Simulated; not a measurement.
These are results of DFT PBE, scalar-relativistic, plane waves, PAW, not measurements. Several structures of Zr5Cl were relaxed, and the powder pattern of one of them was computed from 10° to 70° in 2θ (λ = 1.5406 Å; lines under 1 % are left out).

Cu Kα1 powder pattern (kinematic, no thermal factors).
2θ (°) (relative intensity): 24.80 (2), 31.14 (10), 31.74 (29), 32.37 (3), 34.17 (10), 37.01 (100), 37.58 (16), 40.70 (2), 44.15 (1), 45.06 (5), 49.99 (10), 55.39 (1), 56.55 (21), 61.22 (12), 65.97 (7), 66.32 (3), 67.45 (7), 67.75 (1), 69.53 (15), 69.89 (14)

Question: Which structure gives it?
A.

```cif
data_structure
_symmetry_space_group_name_H-M 'P4/mmm'
_symmetry_Int_Tables_number 123
_cell_length_a 3.1730
_cell_length_b 3.1730
_cell_length_c 13.3459
_cell_angle_alpha 90.000
_cell_angle_beta 90.000
_cell_angle_gamma 90.000
_cell_volume 134.37
loop_
_atom_site_label
_atom_site_type_symbol
_atom_site_symmetry_multiplicity
_atom_site_Wyckoff_symbol
_atom_site_fract_x
_atom_site_fract_y
_atom_site_fract_z
_atom_site_occupancy
Zr1 Zr 2 h 0.50000 0.50000 0.16258 1
Zr2 Zr 2 g 0.00000 0.00000 0.32934 1
Zr3 Zr 1 d 0.50000 0.50000 0.50000 1
Cl1 Cl 1 a 0.00000 0.00000 0.00000 1
```

B.

```cif
data_structure
_symmetry_space_group_name_H-M 'P-6m2'
_symmetry_Int_Tables_number 187
_cell_length_a 3.2524
_cell_length_b 3.2524
_cell_length_c 14.3485
_cell_angle_alpha 90.000
_cell_angle_beta 90.000
_cell_angle_gamma 120.000
_cell_volume 131.45
loop_
_atom_site_label
_atom_site_type_symbol
_atom_site_symmetry_multiplicity
_atom_site_Wyckoff_symbol
_atom_site_fract_x
_atom_site_fract_y
_atom_site_fract_z
_atom_site_occupancy
Zr1 Zr 2 h 0.33333 0.66667 0.14242 1
Zr2 Zr 2 g 0.00000 0.00000 0.32056 1
Zr3 Zr 1 d 0.33333 0.66667 0.50000 1
Cl1 Cl 1 a 0.00000 0.00000 0.00000 1
```

C.

```cif
data_structure
_symmetry_space_group_name_H-M 'P-3m1'
_symmetry_Int_Tables_number 164
_cell_length_a 3.2439
_cell_length_b 3.2439
_cell_length_c 14.6156
_cell_angle_alpha 90.000
_cell_angle_beta 90.000
_cell_angle_gamma 120.000
_cell_volume 133.19
loop_
_atom_site_label
_atom_site_type_symbol
_atom_site_symmetry_multiplicity
_atom_site_Wyckoff_symbol
_atom_site_fract_x
_atom_site_fract_y
_atom_site_fract_z
_atom_site_occupancy
Zr1 Zr 2 d 0.33333 0.66667 0.14957 1
Zr2 Zr 2 d 0.66667 0.33333 0.32295 1
Zr3 Zr 1 b 0.00000 0.00000 0.50000 1
Cl1 Cl 1 a 0.00000 0.00000 0.00000 1
```

Answer: B. Its strongest line, at 2θ = 37.01°, has d = λ/(2 sin θ) = 2.427 Å and is the (1 0 3) reflection of the conventional P-6m2 cell with a = 3.252 Å, c = 14.348 Å. The others have their strongest lines at 34.7° (A); 34.2° (C).

The cells needn't be stable.
